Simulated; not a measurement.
# Energy ranking of GaAsSe₃ structures

Level of theory: DFT PBE, scalar-relativistic, plane waves, PAW. Settings: cutoff 420 eV, Γ-centred meshes spaced at most about 0.3 Å⁻¹, and about 0.25 Å⁻¹ or finer for metals (2π included), Gaussian smearing. No spin polarisation.

The zero of energy is the elements' standard structures at the same level; no fitted shifts are applied.

These are static total energies at zero pressure. Larger cells and other orderings weren't all tried, so the list isn't exhaustive. The k mesh leaves some 4 meV/atom of noise in the energy of each metallic cell. Weakly bound directions are ill-defined at this level, which has no dispersion term (P4mm, P-6m2, I4mm), and this can change margins and order among such cells. The zero gap of P4mm, I4mm, Pm-3m at 26.6 Å³/atom may come from the functional, which often closes small gaps. The reference forms of As and Se are held partly by dispersion forces, which this level lacks.

Invented guesses were relaxed alike, and ends that match in structure were merged. ΔE counts from the first row. Coordination counts As or Se atoms around Ga (for each partner element, those within 1.25 times its shortest distance or 1.15 times the sum of covalent radii, where it is the nearest in units of that sum or under 1.3; the shortest distance is added where it exceeds 1.18 times the sum of covalent radii). The ends were matched against large subsets of the Crystallography Open Database and the Materials Project, so a missing match doesn't prove that a structure is unreported.

```csv
#,reached from,type and space group,atoms,Å³/atom,coordination,ΔE (meV/atom),gap on mesh (eV),in databases
1,YLuO3 type (P6_3/mmc),P6_3/mmc (No. 194),10,24.9,Ga 5,0,0.00,no match
2,SrZrO3 type (P4mm),P4mm (No. 99),5,33.1,Ga 4,162,0.00,no match
3,GaNi3As type (P-6m2),P-6m2 (No. 187),5,24.8,Ga 3,272,0.00,no match
4,"SmGa3Au type (Fmm2), changed on relaxing",I4mm (No. 107),5,28.0,Ga 8 from 3.3 Å,281,0.00,no match
5,Sc3SnC type (Pm-3m),"cubic perovskite, Pm-3m (No. 221)",5,26.6,Ga 12 from 3.6 Å,428,0.00,no match
6,NdAlO3 type (Pm-3m),"cubic perovskite, Pm-3m (No. 221)",5,23.9,Ga 6,641,0.00,no match
```

The lowest: Space group P6_3/mmc (No. 194), hexagonal, a = 4.227 Å, c = 16.102 Å. Around Ga lie 3 Se at 2.44 Å and 2 Se at 2.69 Å; As has 6 Se at 2.78 Å; Se on a site of symmetry 3m has 1 Ga at 2.69 Å and 3 As at 2.78 Å; around Se on a site of symmetry -6m2 lie 3 Ga at 2.44 Å. Its energy over the elements is −0.12 eV/atom. It lies below the elements, which doesn't yet make it stable against other compounds or structures. An observed structure of this formula, if there is one, may be missing.

```xyz
10
Lattice="4.2274 0.0000 0.0000 -2.1137 3.6610 0.0000 0.0000 0.0000 16.1024" Properties=species:S:1:pos:R:3 pbc="T T T"
Ga    2.1137    1.2203   12.0768
Ga    0.0000    2.4407    4.0256
As    0.0000    0.0000    8.0512
As    0.0000    0.0000    0.0000
Se    2.1137    1.2203    9.3848
Se    2.1137    1.2203   14.7688
Se    0.0000    0.0000   12.0768
Se    0.0000    0.0000    4.0256
Se    0.0000    2.4407    6.7176
Se    0.0000    2.4407    1.3336
```

The second: Space group P4mm (No. 99), tetragonal, a = 5.114 Å, c = 6.319 Å. Around Ga lie 4 Se at 2.57 Å; As has 1 Se at 2.21 Å and 4 Se at 2.77 Å; Se on a site of symmetry 4mm has 1 As at 2.21 Å; Se on a site of symmetry 2mm has 2 Ga at 2.57 Å and 2 As at 2.77 Å. Counting As or Se atoms around Ga, the first has Ga 5 and the second has Ga 4. Cells relaxed within their symmetry can be saddle points. Some types were kept out of the candidates beforehand, so the set may lack a known form.
